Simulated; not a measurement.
# TaW: the cost of one run

Program: an electronic-structure code. Level of theory: DFT PBE, scalar-relativistic, plane waves, PAW. These are calculated values, not measurements.

## (1) Starting point

Symmetry: P4/mmm, No. 123, tetragonal system. Conventional cell: a = 3.377 Å, b = 3.377 Å, c = 6.712 Å, α = 90.00°, β = 90.00°, γ = 90.00°. Ta (site symmetry 4mm) is surrounded by 1 Ta at 2.04 Å. Around W (site symmetry 4mm) lie 1 W at 2.29 Å and 4 Ta at 2.39 Å.

As a file:

```xyz
4
Lattice="3.3767 0.0000 0.0000 0.0000 3.3767 0.0000 0.0000 0.0000 6.7119" Properties=species:S:1:pos:R:3 pbc="T T T"
Ta    0.0000    0.0000    1.0193
Ta    0.0000    0.0000    5.6926
W     1.6883    1.6883    1.1455
W     1.6883    1.6883    5.5665
```

A structure generator made this guess: random cell by space group and Wyckoff sites (P4/mmm, No. 123). Its size is a rough estimate.

## (2) Probe: one point on a coarse mesh

Contents of input.yaml:

```yaml
crystal:
  lattice:
    - [3.3766906, 0.0, 0.0]
    - [0.0, 3.3766906, 0.0]
    - [0.0, 0.0, 6.71194291]
  atoms:
    - { symbol: Ta, position: [0.0, 0.0, 0.15187034] }
    - { symbol: Ta, position: [0.0, 0.0, 0.84812966] }
    - { symbol: W, position: [0.5, 0.5, 0.17066404] }
    - { symbol: W, position: [0.5, 0.5, 0.82933596] }
basis:
  ecutwfc: 420
kpoints:
  mp_grid: { grid: [6, 6, 4] }
hamiltonian:
  xc: pbe
scf:
  occupations: { method: gaussian, width: 0.1 }
  lower_state_search: "off"
output:
  forces: true
  stress: true
  eigenvalues: true
```

On the command line:

```
dft run input.yaml --threads 1 --pin off --max-ram 2560MiB --backend cpu --events-out ev --progress --plain --runs-dir out
```

**Question.** How long does this run take on 1 thread of Intel Xeon at 2.50GHz (Skylake/Cascade Lake), shared host, and how much memory does it need?

About 8.8 s, with a peak of 0.39 GiB.
